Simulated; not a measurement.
**ZnS (P6_3mc): band structure, by script**

Does ZnS (P6_3mc) have a gap, and where are its band edges? Wanted for ZnS (P6_3mc): a band structure.

All numbers are computed with an electronic-structure code, driven from Python. Level of theory: DFT PBE, plane waves, PAW.

**The experiment to reproduce.**

A printed reference work, monograph reports, for a bulk crystal of ZnS at 4 K: band gap 3.911 eV (direct).

The results are compared with them further down.

## 1. The structure

The structure is hexagonal, space group P6_3mc (No. 186). The conventional cell has a = 3.811 Å, b = 3.811 Å, c = 6.234 Å, α = 90.00°, β = 90.00°, γ = 120.00°. Zn (site symmetry 3m) is surrounded by 4 S at 2.31 to 2.40 Å. Around S (site symmetry 3m) lie 4 Zn at 2.31 to 2.40 Å.

The script holds or builds the structure itself.

## 2. The code

zns_bands.py

```python
# -*- coding: utf-8 -*-
"""Band structure of ZnS."""

import warnings

import dft as az
import numpy as np

warnings.simplefilter("ignore", az.DeckWarning)

lattice = az.Lattice.of(
    [3.811, 0.0, 0.0],
    [-1.9055, 3.300423, 0.0],
    [0.0, 0.0, 6.234],
)
sites = [
    ("Zn", [1 / 3, 2 / 3, 0.0]),
    ("Zn", [2 / 3, 1 / 3, 0.5]),
    ("S", [1 / 3, 2 / 3, 0.385]),
    ("S", [2 / 3, 1 / 3, 0.885]),
]
xtal = az.Crystal(lattice=lattice)
for symbol, position in sites:
    xtal = xtal.atom(symbol, position)

# vertices of the path, as fractions of the reciprocal vectors
path = [
    ("G", (0.0, 0.0, 0.0)),
    ("M", (0.5, 0.0, 0.0)),
    ("K", (0.33333, 0.33333, 0.0)),
    ("G", (0.0, 0.0, 0.0)),
    ("A", (0.0, 0.0, 0.5)),
    ("L", (0.5, 0.0, 0.5)),
]
setup = xtal.calculation()
setup = setup.occupations("Fixed")
setup = setup.functional("pbe")
setup = setup.basis(510)
setup = setup.kpoints(5, 5, 3)
setup = setup.band_structure([point for _, point in path], intervals=10)
setup = setup.scf(extra_bands=8)
setup = setup.bader_charges()
result = setup.run()
report = result.report

n_atoms = len(report["lattice"]["sites"])
print("F =", round(report["free_energy_ev"], 4), "eV for", n_atoms, "atoms")
print("E(sigma -> 0) =", round(report["energy_sigma0_ev"], 4), "eV, TS =", round(report["entropy_ts_ev"], 5), "eV")
print("closed by", report["closed_by"], "after", report["n_iterations"], "iterations")

charges = result.bader_charges()
for atom in charges.atoms:
    print(f"Bader charge {atom.symbol:2s} {atom.partial_charge_e:+.3f} e")

bands = result.band_structure()
fermi = bands.fermi_energy_ev
print(f"zero of the bands: {fermi:.3f} eV, the Fermi level found on the SCF mesh")
for spin, channel in enumerate(bands.channels):
    print("channel", spin, "- computed levels within 6 eV of the Fermi level")
    for i, (label, _) in enumerate(path):
        levels = channel.eigenvalues_ev[i * 10] - fermi
        print(f"  {label:3s}", " ".join(f"{e:7.3f}" for e in levels if abs(e) < 6))
```

## 3. The calls as engine input

The engine receives this input:

```yaml
crystal:
  lattice:
    - [3.811, 0.0, 0.0]
    - [-1.9055, 3.300423, 0.0]
    - [0.0, 0.0, 6.234]
  atoms:
    - { symbol: Zn, position: [0.3333333333333333, 0.6666666666666666, 0.0] }
    - { symbol: Zn, position: [0.6666666666666666, 0.3333333333333333, 0.5] }
    - { symbol: S, position: [0.3333333333333333, 0.6666666666666666, 0.385] }
    - { symbol: S, position: [0.6666666666666666, 0.3333333333333333, 0.885] }
basis:
  ecutwfc: 510.0
kpoints:
  mp_grid:
    grid: [5, 5, 3]
  band_path:
    path:
      - [0.0, 0.0, 0.0]
      - [0.5, 0.0, 0.0]
      - [0.33333, 0.33333, 0.0]
      - [0.0, 0.0, 0.0]
      - [0.0, 0.0, 0.5]
      - [0.5, 0.0, 0.5]
    npoints: 10
hamiltonian:
  xc: pbe
scf:
  n_extra_bands: 8
  occupations:
    method: fixed
output:
  bader: true
```

## 4. The run

Command:

```sh
> python zns_bands.py
```

Output:

```text
F = -8445.4125 eV for 4 atoms
E(sigma -> 0) = -8445.4125 eV, TS = 0.0 eV
closed by deck_thresholds after 6 iterations
Bader charge Zn +0.897 e
Bader charge Zn +0.897 e
Bader charge S  -0.897 e
Bader charge S  -0.897 e
zero of the bands: 5.869 eV, the Fermi level found on the SCF mesh
channel 0 - computed levels within 6 eV of the Fermi level
  G    -5.891  -5.891  -5.811  -5.811  -5.652  -5.166  -0.857  -0.857  -0.011  -0.011   0.000   2.247   2.990
  M    -5.977  -5.836  -5.778  -5.714  -5.699  -4.823  -4.214  -3.156  -2.251  -1.558  -0.982   3.610   4.260   5.170
  K    -5.916  -5.916  -5.894  -5.865  -5.631  -5.630  -4.360  -4.360  -3.870  -2.212  -2.211  -2.211   4.464   5.911   5.911
  G    -5.891  -5.891  -5.811  -5.811  -5.652  -5.166  -0.857  -0.857  -0.011  -0.011   0.000   2.247   2.990
  A    -5.846  -5.846  -5.846  -5.846  -2.760  -2.760  -0.452  -0.452  -0.452  -0.452   3.507   3.507
  L    -5.817  -5.817  -5.650  -5.650  -4.898  -4.898  -1.661  -1.661  -1.531  -1.531   3.611   3.611   5.131   5.131
```

Wall time 48 s (1 thread of Arm Neoverse V1, shared host); peak memory 0.39 GiB.

## 5. The run's own record

The report of the run holds:

```csv
item,value
SCF cycles in all,6
k-points solved,10
plane waves,1997
bands,26
valence electrons,36
free energy (eV),-8445.41248
Fermi level (eV),5.869
"lowest empty less highest filled level on the mesh, by band count (eV)",2.247
```

## 6. The bands that the run computed

The run's results hold a band table, bands.tsv.

bands.tsv at the labelled points (eV, zero at the valence-band top; the bands nearest the gap):

| point | band 15 | band 16 | band 17 | band 18 | band 19 | band 20 | band 21 | band 22 |
| --- | --- | --- | --- | --- | --- | --- | --- | --- |
| Γ | -0.86 | -0.01 | -0.01 | 0.00 | 2.25 | 2.99 | 6.27 | 6.27 |
| M | -3.16 | -2.25 | -1.56 | -0.98 | 3.61 | 4.26 | 5.17 | 7.11 |
| K | -3.87 | -2.21 | -2.21 | -2.21 | 4.46 | 5.91 | 5.91 | 7.88 |
| Γ | -0.86 | -0.01 | -0.01 | 0.00 | 2.25 | 2.99 | 6.27 | 6.27 |
| A | -0.45 | -0.45 | -0.45 | -0.45 | 3.51 | 3.51 | 6.70 | 6.70 |
| L | -1.66 | -1.66 | -1.53 | -1.53 | 3.61 | 3.61 | 5.13 | 5.13 |

Highest filled and lowest empty level along the path:

```
distance (1/Å)  highest filled (eV)  lowest empty (eV)
          0.00                 0.00               2.25
          0.38                -0.34               3.64
          0.76                -0.89               3.69
          1.06                -1.12               3.84
          1.28                -1.74               4.70
          1.50                -2.21               4.46
          1.94                -0.96               4.80
          2.38                -0.11               2.95
          2.70                -0.03               2.46
          2.90                -0.20               3.22
          3.10                -0.45               3.51
          3.49                -0.92               4.43
          3.87                -1.56               3.74
```

## 7. Summary of results

```
                       quantity                               value
                    free energy  -8445.4125 eV (-2111.3531 eV/atom)
                  Bader charges                 Zn +0.90, S -0.90 e
                gap on the path                     2.25 eV, direct
valence top / conduction bottom                         at Γ / at Γ
```

Along this path the gap is 2.25 eV and direct, from the valence top at Γ to the conduction bottom at Γ. A measured gap of ZnS is 3.911 eV (direct; 4 K; a printed reference work, monograph); the calculated 2.25 eV misses it by -42.5 %. Semilocal functionals underestimate gaps, which is the main cause of such a shortfall; excitons and temperature, left out, lower measured gaps and so can't explain it. Bader charges of up to 0.9 e point to polar bonding. Levels are Kohn-Sham eigenvalues on this mesh.
